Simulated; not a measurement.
## A series in temperature on ZnF2

Harmonic vibrational free energy, entropy and heat capacity at constant volume, per atom, from the force constants of a q mesh, imaginary modes left out; plane waves with PAW datasets, Gamma-centred k mesh. The results are calculated, by an electronic-structure code.

Structure of every row (space group P-31m, No. 162):
```
CELL_PARAMETERS angstrom
5.22980 0.00000 0.00000
-2.61490 4.52920 0.00000
0.00000 0.00000 4.53820
ATOMIC_POSITIONS crystal
Zn 0.33333 0.66667 0.00000
Zn 0.66667 0.33333 0.00000
Zn 0.00000 0.00000 0.50000
F 0.33208 0.00000 0.24243
F 0.00000 0.33208 0.24243
F 0.66792 0.66792 0.24243
F 0.00000 0.66792 0.75757
F 0.66792 0.00000 0.75757
F 0.33208 0.33208 0.75757
```

Settings of every row: functional PBE; dispersion none; spin none; wave cutoff 420 eV; k mesh 6x6x6; occupations fixed; smearing width 0 eV; pressure 0 GPa; phonon method linear response; q mesh 2x2x2.

Limits: phonon interpolation lacks quadrupole term; the cell comes from a prototype or a list of computed structures and needn't be the stable phase.

```
row  temperature (K)  phonon entropy (kB/atom)  phonon heat capacity (kB/atom)  phonon free energy (meV/atom)
  1              200                      2.14                           2.327                           28.5
  2              300                         ?                               ?                              ?
  3              400                     3.943                           2.798                          -25.2
  4              500                     4.576                           2.868                            -62
  5              600                     5.103                           2.907                         -103.8
  6              700                     5.553                           2.931                         -149.8
  7              800                     5.945                           2.947                         -199.3
  8              900                     6.293                           2.958                         -252.1
  9             1000                     6.605                           2.966                         -307.7
```

Question: what phonon entropy and phonon heat capacity should row 2 give?

Worked fit of phonon entropy. Entropy rises as the heat capacity times the change of ln T, so take t = ln(T / 300 K). The shown rows have t = -0.4055, 0.2877, 0.5108, 0.6931, 0.8473, 0.9808, 1.0986, 1.204. Least squares give phonon entropy = 3.1811 + 2.64478 × t + 0.17133 × t² kB/atom; a straight line predicts inner rows, each left out in turn, worse (root mean square 0.045 against 0.01 kB/atom). The rows lie off it by 0.003, -0.013, -0.001, 0.006, 0.008, 0.005, 0.000, -0.009 (root mean square 0.0069 kB/atom), a smooth pattern that one more power would take up: the form is only approximate. The slope at t = 0, 2.64 kB/atom, estimates the heat capacity at 300 K. The withheld row has t = 0, so the fit gives 3.1811 + 2.64478 × (0) + 0.17133 × (0)² = 3.181 kB/atom.

The calculation gave 3.157 kB/atom. The fit lies 0.024 kB/atom (0.54 % of the column's range) above it; its largest miss of a shown row is 0.013 kB/atom.

Worked fit of phonon heat capacity. At high temperature a harmonic heat capacity falls short of its limit by a term in 1/T², so take t = (100 K / T)². The shown rows have t = 0.25, 0.0625, 0.04, 0.02778, 0.02041, 0.01562, 0.01235, 0.01. Least squares give phonon heat capacity = 2.9995 − 3.4043 × t + 2.857 × t² kB/atom; a straight line predicts inner rows, each left out in turn, worse (root mean square 0.011 against 0.00018 kB/atom). All shown rows lie on it to the printed digit. The constant, 2.9995 kB/atom, is to be held against the harmonic limit of 3 k_B an atom. The withheld row has t = 0.11111, so the fit gives 2.9995 − 3.4043 × (0.11111) + 2.857 × (0.11111)² = 2.657 kB/atom.

The calculation gave 2.659 kB/atom. The fit lies 0.002 kB/atom (0.31 % of the column's range) below it; its largest miss of a shown row is 0.000 kB/atom.

The other values of row 2: phonon free energy 5.5 meV/atom.

Run time: the PBE phonon run behind this took 4.7 min (wall time) on 4 threads of Intel Xeon 6975P-C (Granite Rapids), with a peak memory of 2.5 GiB. The command was `dft run input.yaml --threads 4 --pin off --max-ram 8192MiB --backend cpu --events-out ev --progress --plain --runs-dir out`. The host was shared with other jobs. The program was a development build.
